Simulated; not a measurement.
## TaCuN₂: reading a single point

```
Ta Cu N
1.0
     6.24689    0.05464    0.13906
    -3.07613    5.55854   -0.03662
     0.11310   -1.82673    5.78094
Ta Cu N
4 4 8
Cartesian
  1.5760 -0.8833 2.8962
  0.0235 1.8745 2.9435
  1.6310 4.6632 2.9383
  3.1938 1.9035 2.9754
  0.0217 0.0480 0.0094
  -1.5143 2.8186 -0.0071
  0.0569 5.5211 0.0338
  1.5744 2.7940 0.0827
  0.0638 0.0410 2.1023
  -1.5160 2.8370 2.0585
  3.2145 -0.0087 2.1327
  1.6589 2.8502 2.1585
  1.6035 0.9178 3.7539
  0.1277 3.7524 3.7896
  4.7467 1.0364 3.8506
  3.2266 3.8033 3.8323
```

Single point with PBE, collinear spin. Cutoff 420 eV, PAW datasets, 4×4×3 Γ-centred k mesh, fermi-dirac filling (width 0.1 eV).

The state carries no moments; the state need not be the lowest.

**Electronic structure.** The gap on the k mesh is 0.99 eV; the mesh may miss the band edges, so the true gap of this level can be smaller.
**Contacts.** Ta–N at 1.93 Å: least valence density 1.09 e/Å³ and ELF 0.35 there. Cu–N at 2.03 Å: least valence density 0.58 e/Å³ and ELF 0.27 there. Both are smooth PAW fields, read partly inside the augmentation spheres.
**Formation energy.** -0.15 eV an atom against the elements' usual phases (free molecules for gases, crystals otherwise, with no correction for O₂ or N₂), so it is bound against them; other compounds may still compete. Relaxing would lower it.
**Stress.** The pressure is 18.8 GPa (compression positive), so with the atoms held at these fractions the cell would first expand; the forces are large, so a full relaxation may end otherwise. The principal stresses 5.5, 20.2, 30.8 GPa differ, so its shape would change too.
**Forces.** The largest is on N9: 6.55 eV/Å, components (-0.28, 0.60, -6.52). It makes 119° with the line to a nearest neighbour, Ta1 at 1.94 Å.

Origin: a strained cell with displaced atoms, so it need not be a known compound. Caveats: an odd or shifted mesh can miss the band edges, so this level's true gap may be smaller; atoms or cell far from equilibrium.

Cost: the run behind this (16 atoms in its input) took 4.9 min (wall time) on 2 threads (processor not recorded). The program was a development build.
